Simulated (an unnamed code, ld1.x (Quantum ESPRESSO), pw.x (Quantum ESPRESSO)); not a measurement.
# From atom to crystal: TM potential for molybdenum (Mo)

```
Element                 : Mo (Z = 42)
Generator               : ld1.x (Quantum ESPRESSO) 7.5
Type                    : norm-conserving Troullier–Martins (Kleinman–Bylander form)
Functional              : PBE
Relativity              : scalar-relativistic
Frozen core             : [Kr]
Valence charge          : 6
Reference configuration : 4d5 5s0 5p1
Partial waves           : 5s (bound, empty): rc 2.10 bohr; 5p (bound): rc 2.85 bohr; 4d (bound): rc 1.50 bohr; 4f channel at 0.05 Ry: rc 2.95 bohr
Local potential         : all-electron potential smoothed inside 2.65 bohr (lloc = -1)
Core correction         : a·sin(br)/r model core, default radius (core density twice the valence density)
```

Atomic tests: cutoffs needed: 45 Ry and 55 Ry (the cutoffs (Ry, on a coarse ladder) from which the occupation-weighted sum of valence levels, in a spherical-Bessel basis at the reference potential, stays within 10 and 1 mRy of its value at 400 Ry); ghost test: no extra level below or beside the all-electron valence levels (s, p, d, f tested) (spherical-Bessel basis up to 400 Ry, 20 bohr box); configuration tests: 1 of 7 tests not solved or not reliable.

Crystal test: fcc Mo in pw.x 7.5, no spin, 14³ k-points, Fermi–Dirac smearing 0.01 Ry, cutoffs 70/280 Ry. The reference is all-electron LAPW (unnamed code) with the same functional, mesh and smearing; V0 and B0 come from Birch–Murnaghan fits to the pressures at five volumes. Errors are pseudo minus all-electron; Δ is the rms difference of the E(V) curves that follow from these fits, minima aligned, over ±6 % about the mean V0. Mesh and smearing are coarse, so the numbers serve the comparison and aren't converged zero-temperature values; the lattice is a test structure that the element need not adopt.

All-electron: a0 = 4.005 Å (V0 = 16.06 Å³/atom), B0 = 235.3 GPa.

How far does the potential miss the all-electron equation of state?

mean pressure error (GPa): -6.90; a0 (Å): 3.964; a0 error (%): -1.01; B0 error (%): +0.3; Δ (meV/atom): 25.0. The largest radius (2.95 bohr) exceeds half the bond length (2.67 bohr), so the spheres overlap, which is one possible source of error among others. This is a poor potential for the solid. Atomic configuration tests: 1 of 7 tests not solved or not reliable. The logarithmic derivative shows an extra or strongly shifted pseudo pole above the reference energy (s near 0.03 Ry).

```
V (Å³/atom)  P all-electron (GPa)  P pseudo (GPa)
     15.226                 13.93            5.58
     15.626                  6.76           -0.80
     16.027                  0.44           -6.40
     16.428                 -5.13          -11.32
     16.828                -10.04          -15.64
```

At the middle volume, how do free energy and pressure move when the wave cutoff is lowered (ecutrho kept at four times it)?

| cutoff (Ry) | shift of F (meV/atom) | shift of P (GPa) |
| --- | --- | --- |
| 32 | +815.7 | -31.32 |
| 42 | +107.3 | -6.05 |
| 56 | +3.2 | -0.33 |

Input at the middle volume:

```
&control
  calculation='scf', prefix='x', pseudo_dir='./', outdir='./tmp', tstress=.true., disk_io='none'
/
&system
  ibrav=0, nat=1, ntyp=1, ecutwfc=70, ecutrho=280, nbnd=10,
  occupations='smearing', smearing='fd', degauss=0.01
/
&electrons
  conv_thr=1e-09, mixing_beta=0.4, electron_maxstep=70
/
ATOMIC_SPECIES
Mo 1.0 Mo.UPF
CELL_PARAMETERS angstrom
  0.00000000 2.00112437 2.00112437
  2.00112437 0.00000000 2.00112437
  2.00112437 2.00112437 0.00000000
ATOMIC_POSITIONS crystal
Mo 0.0000 0.0000 0.0000
K_POINTS automatic
14 14 14 0 0 0
```

```bash
pw.x < Mo.scf.in > Mo.scf.out
```

Lines of the output:

```
Message from routine setup:
     using ibrav=0 with symmetry is DISCOURAGED, use correct ibrav instead
     lattice parameter (alat)  =       5.3480  a.u.
     unit-cell volume          =     108.1556 (a.u.)^3
     number of electrons       =         6.00
     number of Kohn-Sham states=           10
     kinetic-energy cutoff     =      70.0000  Ry
     charge density cutoff     =     280.0000  Ry
     scf convergence threshold =      1.0E-09
     Exchange-correlation= PBE
     number of k points=   104  Fermi-Dirac smearing, width (Ry)=  0.0100
     iteration #  1     ecut=    70.00 Ry     beta= 0.40
     total energy              =     -26.29987299 Ry
     estimated scf accuracy    <       0.24277785 Ry
     iteration #  2     ecut=    70.00 Ry     beta= 0.40
     total energy              =     -26.30784171 Ry
     estimated scf accuracy    <       0.02259992 Ry
     iteration #  3     ecut=    70.00 Ry     beta= 0.40
     total energy              =     -26.31282672 Ry
     estimated scf accuracy    <       0.00033565 Ry
     iteration #  4     ecut=    70.00 Ry     beta= 0.40
     total energy              =     -26.31288014 Ry
     estimated scf accuracy    <       0.00012855 Ry
     iteration #  5     ecut=    70.00 Ry     beta= 0.40
     total energy              =     -26.31290167 Ry
     estimated scf accuracy    <       0.00000051 Ry
     iteration #  6     ecut=    70.00 Ry     beta= 0.40
     total energy              =     -26.31290201 Ry
     estimated scf accuracy    <       0.00000002 Ry
     iteration #  7     ecut=    70.00 Ry     beta= 0.40
     total energy              =     -26.31290201 Ry
     estimated scf accuracy    <          4.5E-09 Ry
     iteration #  8     ecut=    70.00 Ry     beta= 0.40
     the Fermi energy is    13.1920 ev
!    total energy              =     -26.31290201 Ry
     estimated scf accuracy    <          4.1E-10 Ry
     smearing contrib. (-TS)   =      -0.00575926 Ry
     The total energy is F=E-TS. E is the sum of the following terms:
     one-electron contribution =      10.78541094 Ry
     hartree contribution      =       0.43117974 Ry
     xc contribution           =     -15.70016159 Ry
     ewald contribution        =     -21.82357184 Ry
     convergence has been achieved in   8 iterations
          total   stress  (Ry/bohr**3)                   (kbar)     P=      -63.99
     Message from routine punch:
     Nothing written, as per user request (disk_io='none')
```

The run at the middle volume (104 k-points, 8 iterations) took about 14 s on one core of a shared host (Neoverse-V1, 64 threads, 503 GiB, load 27).
